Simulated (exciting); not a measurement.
# PdS (Fm-3m) in exciting: further runs

Aim: see how the results for PdS move with the level of theory and the settings. Levels: HTBS, XPBE. Tasks: band structure, effective masses.

All numbers are computed with exciting sodium; they aren't measurements. Logs are shortened: lines on timing, memory, paths and dates and some standing lists are left out, and cuts for length are marked.

## (1) Starting point

Symmetry: Fm-3m, No. 225, cubic system. Conventional cell: a = 5.456 Å, b = 5.456 Å, c = 5.456 Å, α = 90.00°, β = 90.00°, γ = 90.00°. Pd (site symmetry m-3m) is surrounded by 6 S at 2.73 Å. Around S (site symmetry m-3m) lie 6 Pd at 2.73 Å.

Measurements of this composition are mostly on another form, of space group No. 84.

## (2) Band structure, HTBS

run_exciting.py reads:

```python
import subprocess
import xml.etree.ElementTree as ET
from ase.io import read
from ase.units import Bohr

atoms = read("PdS.xyz")
rmt = {'Pd': 2.3, 'S': 1.9}  # bohr
tasks = """
<groundstate do="fromscratch" ngridk="8 8 8" rgkmax="6.5" gmaxvr="14" lmaxapw="10" lmaxmat="10" lmaxvr="8" stype="Gaussian" swidth="0.00183747" nempty="14" ValenceRelativity="iora*" epsengy="1e-05" epspot="1e-05" maxscl="60" outputlevel="normal">
  <libxc exchange="XC_GGA_X_HTBS" correlation="XC_GGA_C_PBE"/>
</groundstate>
<properties>
  <bandstructure>
    <plot1d>
      <path steps="60">
        <point coord="0 0 0" label="G"/>
        <point coord="0.5 0 0.5" label="X"/>
        <point coord="0.5 0.25 0.75" label="W"/>
        <point coord="0.375 0.375 0.75" label="K"/>
        <point coord="0 0 0" label="G"/>
        <point coord="0.5 0.5 0.5" label="L"/>
        <point coord="0.625 0.25 0.625" label="U"/>
        <point coord="0.5 0.25 0.75" label="W"/>
        <point coord="0.5 0.5 0.5" label="L"/>
        <point coord="0.375 0.375 0.75" label="K" breakafter="true"/>
        <point coord="0.625 0.25 0.625" label="U"/>
        <point coord="0.5 0 0.5" label="X"/>
      </path>
    </plot1d>
  </bandstructure>
</properties>
"""

root = ET.Element("input")
ET.SubElement(root, "title").text = "PdS"
structure = ET.SubElement(root, "structure", speciespath="./", tshift="false")
crystal = ET.SubElement(structure, "crystal", scale="1.0")
for vector in atoms.cell / Bohr:
    ET.SubElement(crystal, "basevect").text = " ".join(f"{x:.12f}" for x in vector)
symbols = atoms.get_chemical_symbols()
for element in dict.fromkeys(symbols):
    species = ET.SubElement(structure, "species", speciesfile=element + ".xml", rmt=str(rmt[element]))
    for symbol, position in zip(symbols, atoms.get_scaled_positions(wrap=False)):
        if symbol == element:
            ET.SubElement(species, "atom", coord=" ".join(f"{x:.12f}" for x in position))
root.extend(ET.fromstring("<tasks>" + tasks + "</tasks>"))
ET.indent(root)
ET.ElementTree(root).write("input.xml")
subprocess.run(["exciting_smp"], check=True)
```

PdS.xyz reads:

```xyz
2
Lattice="0.0000000000 2.7279475400 2.7279475400 2.7279475400 0.0000000000 2.7279475400 2.7279475400 2.7279475400 0.0000000000" Properties=species:S:1:pos:R:3 pbc="T T T"
Pd     2.7279475400      2.7279475400      2.7279475400
S      0.0000000000      0.0000000000      0.0000000000
```

Potentials or basis: all-electron LAPW+lo, shipped species files, valence relativity iora*.

Launch:

```
$ OMP_NUM_THREADS=1 python run_exciting.py
```

Standard output:

```text
================================================================================
EXCITING SODIUM started
[... 10 lines left out ...]

 Lattice vectors (cartesian) :
      0.0000000000      5.1550737363      5.1550737363
      5.1550737363      0.0000000000      5.1550737363
      5.1550737363      5.1550737363      0.0000000000

 Reciprocal lattice vectors (cartesian) :
     -0.6094175979      0.6094175979      0.6094175979
      0.6094175979     -0.6094175979      0.6094175979
      0.6094175979      0.6094175979     -0.6094175979

 Unit cell volume                           :     273.9899547320
 Brillouin zone volume                      :       0.9053259405

 Species :    1 (Pd)
     parameters loaded from                 :    Pd.xml
     name                                   :    palladium
     nuclear charge                         :     -46.00000000
     electronic charge                      :      46.00000000
     atomic mass                            :  193991.79260000
     muffin-tin radius                      :       2.30000000
     # of radial points in muffin-tin       :     350

     atomic positions (lattice) :
       1 :   0.50000000  0.50000000  0.50000000

 Species :    2 (S)
     parameters loaded from                 :    S.xml
     name                                   :    sulphur
     nuclear charge                         :     -16.00000000
     electronic charge                      :      16.00000000
     atomic mass                            :   58452.74216000
     muffin-tin radius                      :       1.90000000
     # of radial points in muffin-tin       :     300

     atomic positions (lattice) :
       1 :   0.00000000  0.00000000  0.00000000

 Total number of atoms per unit cell        :       2

 Spin treatment                             :    spin-unpolarised

 Number of Bravais lattice symmetries       :      48
 Number of crystal symmetries               :      48

 k-point grid                               :       8    8    8
 Total number of k-points                   :      29
 k-point set is reduced with crystal symmetries

 R^MT_min * |G+k|_max (rgkmax)              :       6.50000000
 Species with R^MT_min                      :       2 (S)
 Maximum |G+k| for APW functions            :       3.42105263
 Maximum |G| for potential and density      :      14.00000000

 G-vector grid sizes                        :      36    36    36
 Total number of G-vectors                  :   12627

 Maximum angular momentum used for
     APW functions                          :      10
     computing H and O matrix elements      :      10
     potential and density                  :       8
     inner part of muffin-tin               :       2

 Total nuclear charge                       :     -62.00000000
 Total electronic charge                    :      62.00000000
 Total core charge                          :      38.00000000
 Total valence charge                       :      24.00000000

 Number of empty states                     :      14
 Total number of valence states             :      27

 Maximum Hamiltonian size                   :     217
 Maximum number of plane-waves              :     200
 Total number of local-orbitals             :      17

 Exchange-correlation type                  :     100
     libxc; exchange: Haas, Tran, Blaha, and Schwarz; correlation: Perdew, Burke & Ernzerhof (see libxc for references)

 Smearing scheme                            :    Gaussian
 Smearing width                             :       0.00183747

 Using multisecant Broyden potential mixing
[... 16 lines left out ...]
+ SCF iteration number :    1                                                  +
++++++++++++++++++++++++++++++++++++++++++++++++++++++++++++++++++++++++++++++++
 Total energy                               :     -5417.05961874
 _______________________________________________________________
 Fermi energy                               :         0.24082191
 Kinetic energy                             :      5688.73310680
 Coulomb energy                             :    -10937.71545340
 Exchange energy                            :      -165.01645392
 Correlation energy                         :        -3.06081822

 DOS at Fermi energy (states/Ha/cell)       :        85.39980812

 Electron charges :
     core                                   :        38.00000000
     core leakage                           :         0.00050188
     valence                                :        24.00000000
     interstitial                           :         5.02510808
     charge in muffin-tin spheres :
                  atom     1    Pd          :        43.13023896
                  atom     2     S          :        13.84465296
     total charge in muffin-tins            :        56.97489192
     total charge                           :        62.00000000
[... 378 lines left out ...]
 Electron charges :
     core                                   :        38.00000000
     core leakage                           :         0.00049910
     valence                                :        24.00000000
     interstitial                           :         4.54409804
     charge in muffin-tin spheres :
                  atom     1    Pd          :        44.08164002
                  atom     2     S          :        13.37426193
     total charge in muffin-tins            :        57.45590196
     total charge                           :        62.00000000

 RMS change in effective potential (target) :  0.178042E-08  ( 0.100000E-04)
 Absolute change in total energy   (target) :  0.152316E-05  ( 0.100000E-04)
 Charge distance                   (target) :  0.119859E-08  ( 0.100000E-04)

++++++++++++++++++++++++++++++++++++++++++++++++++++++++++++++++++++++++++++++++
| Convergency criteria checked for the last 2 iterations                       +
| Convergence targets achieved. Performing final SCF iteration                 +
++++++++++++++++++++++++++++++++++++++++++++++++++++++++++++++++++++++++++++++++
 Total energy                               :     -5445.32347529
 _______________________________________________________________
 Fermi energy                               :         0.16768956
 Kinetic energy                             :      5669.63348867
 Coulomb energy                             :    -10946.18995240
 Exchange energy                            :      -165.69488057
 Correlation energy                         :        -3.07213098

 DOS at Fermi energy (states/Ha/cell)       :        44.19475224

 Electron charges :
     core                                   :        38.00000000
     core leakage                           :         0.00049910
     valence                                :        24.00000000
     interstitial                           :         4.54409805
     charge in muffin-tin spheres :
                  atom     1    Pd          :        44.08164001
                  atom     2     S          :        13.37426193
     total charge in muffin-tins            :        57.45590195
     total charge                           :        62.00000000

++++++++++++++++++++++++++++++++++++++++++++++++++++++++++++++++++++++++++++++++
[... 7 lines left out ...]

--------------------------------------------------------------------------------
- CAUTION! Warnings have been written in file WARNING.OUT !                    -
--------------------------------------------------------------------------------
================================================================================
| EXCITING SODIUM stopped                                                      =
================================================================================
```

input.xml:

```text
<input>
  <title>PdS</title>
  <structure speciespath="./" tshift="false">
    <crystal scale="1.0">
      <basevect>0.000000000000 5.155073736251 5.155073736251</basevect>
      <basevect>5.155073736251 0.000000000000 5.155073736251</basevect>
      <basevect>5.155073736251 5.155073736251 0.000000000000</basevect>
    </crystal>
    <species speciesfile="Pd.xml" rmt="2.3">
      <atom coord="0.500000000000 0.500000000000 0.500000000000" />
    </species>
    <species speciesfile="S.xml" rmt="1.9">
      <atom coord="0.000000000000 0.000000000000 -0.000000000000" />
    </species>
  </structure>
  <groundstate do="fromscratch" ngridk="8 8 8" rgkmax="6.5" gmaxvr="14" lmaxapw="10" lmaxmat="10" lmaxvr="8" stype="Gaussian" swidth="0.00183747" nempty="14" ValenceRelativity="iora*" epsengy="1e-05" epspot="1e-05" maxscl="60" outputlevel="normal">
    <libxc exchange="XC_GGA_X_HTBS" correlation="XC_GGA_C_PBE" />
  </groundstate>
  <properties>
    <bandstructure>
      <plot1d>
        <path steps="60">
          <point coord="0 0 0" label="G" />
          <point coord="0.5 0 0.5" label="X" />
          <point coord="0.5 0.25 0.75" label="W" />
          <point coord="0.375 0.375 0.75" label="K" />
          <point coord="0 0 0" label="G" />
          <point coord="0.5 0.5 0.5" label="L" />
          <point coord="0.625 0.25 0.625" label="U" />
          <point coord="0.5 0.25 0.75" label="W" />
          <point coord="0.5 0.5 0.5" label="L" />
          <point coord="0.375 0.375 0.75" label="K" breakafter="true" />
          <point coord="0.625 0.25 0.625" label="U" />
          <point coord="0.5 0 0.5" label="X" />
        </path>
      </plot1d>
    </bandstructure>
  </properties>
</input>
```

stdout:

```text
Info(bandstr):
 band structure plot written to BAND.OUT

 Fermi energy is at zero in plot

 Vertex location lines written to BANDLINES.OUT
```

Run time: 70 s. Hardware: 1 thread of Intel Xeon Platinum 8259CL at 2.50GHz (Skylake/Cascade Lake), shared host; peak memory 0.14 GiB.

What came out:

```
Band gap on the k mesh                            : none (metal or under the smearing width)
All electrons inside the program's atomic spheres : Pd 44.08; S 13.37 (radii Pd 2.3, S 1.9 bohr)
```

Levels at the corners of the path, in eV from the Fermi level:
| point | band 10 | band 11 | band 12 | band 13 | band 14 | band 15 | band 16 | band 17 |
| --- | --- | --- | --- | --- | --- | --- | --- | --- |
| Γ | -2.05 | -1.02 | -1.02 | -1.02 | 2.23 | 10.54 | 10.54 | 10.54 |
| X | -1.85 | -1.31 | -1.31 | -1.04 | 2.36 | 7.84 | 10.18 | 12.62 |
| W | -1.27 | -1.27 | -1.24 | -0.55 | 5.12 | 8.13 | 8.30 | 8.30 |
| K | -1.40 | -1.10 | -0.89 | -0.04 | 3.94 | 7.62 | 8.98 | 10.20 |
| Γ | -2.05 | -1.02 | -1.02 | -1.02 | 2.23 | 10.54 | 10.54 | 10.54 |
| L | -1.49 | -1.02 | 1.64 | 1.64 | 4.26 | 7.12 | 7.12 | 8.53 |
| U | -1.40 | -1.10 | -0.89 | -0.04 | 3.94 | 7.62 | 8.98 | 10.20 |
| W | -1.27 | -1.27 | -1.24 | -0.55 | 5.12 | 8.13 | 8.30 | 8.30 |
| L | -1.49 | -1.02 | 1.64 | 1.64 | 4.26 | 7.12 | 7.12 | 8.53 |
| K | -1.40 | -1.10 | -0.89 | -0.04 | 3.94 | 7.62 | 8.98 | 10.20 |
| U | -1.40 | -1.10 | -0.89 | -0.04 | 3.94 | 7.62 | 8.98 | 10.20 |
| X | -1.85 | -1.31 | -1.31 | -1.04 | 2.36 | 7.84 | 10.18 | 12.62 |

(Continued in part 2 of 2.)
